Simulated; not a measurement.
## LaIn3, a known structure type with other elements, at an estimated volume

```xyz
4
Lattice="4.6341 0.0000 0.0000 0.0000 4.6341 0.0000 0.0000 0.0000 4.6341" Properties=species:S:1:pos:R:3 pbc="T T T"
La    0.0000    0.0000    0.0000
In    0.0000    2.3171    2.3171
In    2.3171    0.0000    2.3171
In    2.3171    2.3171    0.0000
```

Method: PBE, spin-orbit coupling; PAW, plane waves to 420 eV, 7×7×7 Γ-centred mesh, fermi-dirac occupations (width 0.1 eV), atoms fixed.

The state carries no moments; the state need not be the lowest.

Task: Is the cell too large or too small?

Result: The pressure is 6.6 GPa (compression positive), so with the atoms held at these fractions the cell would first expand.

Task: Give the Bader charges.

Result: Bader charges in e: La +1.04, In -0.35. In the mean La gives up most and In takes most.

Task: Are the atoms at rest?

Result: The forces vanish by the symmetry of the sites.

Task: What happens at the Fermi level?

Result: It is a metal, with about 2.4 states/eV a cell as the mean within 0.25 eV of the Fermi level, mostly In p (44 %), La d (32 %) and In s (14 %).

Task: What is the formation energy?

Result: -0.44 eV an atom against the elements' usual phases (free molecules for gases, crystals otherwise, with no correction for O₂ or N₂), so it is bound against them; other compounds may still compete. Relaxing would lower it.

Origin: a known structure type with other elements, at an estimated volume, so it need not be a known compound. Caveats: f levels without a U or exact exchange are poorly placed.

The run behind this (4 atoms in its input) needed 50 s (wall time) on 2 threads (processor not recorded). The program was a development build.
